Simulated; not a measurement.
Elements on the sites of an ideal fcc lattice, at a guessed lattice constant:

```
CELL_PARAMETERS angstrom
-3.71085 -3.71085 0.00000
0.00000 3.71085 3.71085
-3.71085 3.71085 -3.71085
ATOMIC_POSITIONS crystal
Co 0.50000 0.00000 0.00000
Co 0.50000 0.50000 0.00000
Co 0.00000 0.50000 0.00000
Ni 0.00000 0.00000 0.00000
Ni 0.33333 0.16667 0.66667
Ni 0.83333 0.66667 0.66667
Rh 0.83333 0.16667 0.66667
Rh 0.66667 0.33333 0.33333
Rh 0.66667 0.83333 0.33333
Pd 0.16667 0.33333 0.33333
Pd 0.33333 0.66667 0.66667
Pd 0.16667 0.83333 0.33333
```

Cell and atoms were relaxed without symmetry on coarser meshes and computed once more. All numbers below come from DFT PBE, scalar-relativistic, plane waves, PAW.

Cutoff 420 eV; k points 7×7×5 on the computed 12-atom cell (Γ-centred); Gaussian smearing, width 0.10 eV; collinear spin from starting moments 2.18 2.2 2.2 0.92 0.9 0.96 0.79 0.76 0.76 0.31 0.38 0.29 μB.

The relaxation ran on 3×3×2 (shifted) k points with a smearing of 0.1 eV, from sites shaken by 0.02 Å.

Task: What does the relaxation give?

Result: A volume of 13.09 Å³/atom and no gap on the mesh. It lies 0.07 eV/atom above the elements' standard states (static lattices, no corrections for gases). The atoms leave their sites by 0.09 Å (root mean square) and 0.12 Å at most, and the cell stretches by up to 1.7 % at fixed volume. One magnetic start was tried.

```
Co Ni Rh Pd
1.0
    -3.79209   -3.74755    0.02105
    -0.00673    3.73323    3.77090
    -3.68475    3.66127   -3.69221
Co Ni Rh Pd
3 3 3 3
Cartesian
  -1.9376 -1.8389 0.0730
  -5.6399 3.5470 -1.8054
  -7.3838 1.8310 -1.8094
  -3.6712 7.3129 0.0774
  -3.7878 1.8658 -1.8791
  -5.6556 1.8503 0.0156
  -5.6678 -0.0123 -1.8801
  -3.7721 -0.0201 0.0371
  -3.7251 1.7681 1.9738
  -1.8238 1.7841 0.0719
  -3.7931 3.7341 -0.0168
  -1.8578 3.6962 1.9312
```

The final mesh leaves forces up to 0.08 eV/Å and stresses up to 0.6 GPa: the relaxation ran on a coarser mesh, so the cell's shape, its bonds and its energy belong partly to that mesh.

Cost: 2 runs of about 42 core-minutes in all (earlier runs that led there not counted), on Intel Xeon Platinum 8488C (Sapphire Rapids) (shared hosts).